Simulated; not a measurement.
## Two states of Ba₂EuSbO₆

```
CELL_PARAMETERS angstrom
-0.04100 4.30819 4.28552
4.38888 -0.08135 4.32587
4.38137 4.34102 -0.07384
ATOMIC_POSITIONS crystal
Sb 0.98931 0.01585 0.00151
O 0.76251 0.23749 0.24014
O 0.23565 0.75283 0.22451
O 0.24161 0.77456 0.76292
O 0.76010 0.24641 0.73565
O 0.26947 0.23078 0.74403
O 0.76222 0.76013 0.24282
Eu 0.51110 0.50660 0.47945
Ba 0.25451 0.26433 0.23431
Ba 0.77231 0.72231 0.75235
```

Method: r2SCAN; PAW, plane waves to 500 eV, 4×4×4 Γ-centred mesh, gaussian occupations (width 0.0383 eV), atoms fixed.

State A: Eu8 up (collinear spin). State B: no moments (no spin polarisation).

**Question.** Which state is lower, and how do they differ?

**Answer.** State A is lower by 618.2 meV an atom at zero smearing.

```
state  free energy (meV/atom)  largest moment in a small sphere (μB)  net moment (μB/cell)  gap on mesh (eV)  pressure (GPa)  largest force (eV/Å)
    A                     0.0                                   5.88                  6.00              0.40            -8.9                  2.79
    B                   618.2                                   0.00                  0.00              1.19            -9.8                  2.81
```

Origin: a strained cell with displaced atoms, so it need not be a known compound. Caveats: no spin-orbit coupling, which can shift this gap by tenths of an eV; atoms or cell far from equilibrium; f shells without a U or exact exchange are poorly placed; open f shell without moments.

Time and hardware: of two timed runs behind this (inputs of 10 atoms), the shorter needed 63 s of wall time and the longer 2.7 min, on 2 threads (processor not recorded). The program was a development build.
